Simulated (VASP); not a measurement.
Te2Os:

```xyz
3
Lattice="0.0000 3.3555 3.3555 3.3555 0.0000 3.3555 3.3555 3.3555 0.0000" Properties=species:S:1:pos:R:3 pbc="T T T"
Os    0.0000    0.0000    0.0000
Te    1.6777    1.6777    1.6777
Te    5.0332    5.0332    5.0332
```

The cell comes from a database or a generator and needn't be the stable form of this composition.

Base run:

* Program: VASP 6.6.1
* Functional: PBE
* Potentials or basis: VASP PAW PBE potentials, release 64 (Os, Te)
* Cutoff: 520 eV
* k mesh: 7 × 7 × 7
* Occupations: fermi-dirac, width 0.05 eV
* Spin: no spin polarisation

Its results: pressure -7.8 GPa.

Question: The run is repeated on the same cell with these changes: functional from PBE to TPSS. What comes out?

Answer: Pressure -8.8 GPa.

Caveats: the PAW data sets were made with another functional, which shifts forces and pressure a little (some runs).

Not every run made on this cell is shown here.

Wall-clock times with 3 atoms in the input: PBE band structure, 3.1 min; TPSS band structure, 7.6 min. They ran on one MPI rank of AMD EPYC 7R13 (Zen 3). The times give a sense of scale, and aren't a controlled comparison. The hosts were shared with other jobs.
